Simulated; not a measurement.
**Zone-centre phonons of SiC: input and output**

Theory: DFT HSE06, scalar-relativistic, plane waves, PAW.

Launched with:
```bash
dft run input.yaml --threads 4 --pin off --max-ram 12288MiB --backend cpu --events-out ev --progress --plain --runs-dir out
```

Input (bare energies are in eV):
```yaml
crystal:
  lattice:
    - [0.0, 2.0053, 2.0053]
    - [2.0053, 0.0, 2.0053]
    - [2.0053, 2.0053, 0.0]
  atoms:
    - { symbol: Si, position: [0.0, 0.0, 0.0] }
    - { symbol: C, position: [0.5, 0.5, 0.5] }
basis:
  ecutwfc: 420
kpoints:
  mp_grid: { grid: [14, 14, 14] }
hamiltonian:
  xc: hse06
scf:
  occupations: { method: fermi_dirac, width: 0.15 }
output:
  eigenvalues: true
phonons:
  method: fd
  eigenvectors: true
  amplitude: 0.01
  supercell: [1, 1, 1]
```

Results section of the output:
```
--- Phonons: 2 displaced members + reference (amplitude 0.01 Å, Σ member SCF iterations 21) ---
  symmetry images taken by strict's conditions (phonons.symmetry_images: auto; settled by no image being taken that strict refuses)
  ASR residual: 2.081e-4 → 0.000e0 eV/Å²; symmetrization residual: 1.736e-4 eV/Å²
  largest component of a force at the reference: 4.9e-30 eV/Å
  ASR residual per site (eV/Å²): 5.53e-5 2.08e-4
  Γ frequencies (cm⁻¹): 0.00 0.00 0.00 430.94 430.94 430.94
  density of states and harmonic sums: on the 26×26×26 q-mesh, interpolated from the force constants of a 1×1×1 supercell (no non-analytic term)
  largest difference from the sums on the solved wave vectors: F 3.56e-1 eV, S 6.14e-4 and C_V 2.58e-4 eV/K
  zero-point energy: 0.108265 eV/cell skipped modes (ω ≤ 0): 3   left out of the sums: 2.84e-5 of the cell's modes: C_V's classical limit lies that fraction below 3 k_B per atom; for a crystal, a wire or a layer, F and S can be off by ...
```

Time: 41 s on 4 threads of Intel(R) Xeon(R) 6975P-C (Granite Rapids), with other jobs on the host, peak memory 3.7 GiB.

The cell is the ideal cubic rocksalt prototype; this isn't the usual structure of the compound. In a metal, frequencies and elastic constants depend on the k mesh and the smearing, soft modes and shear constants most.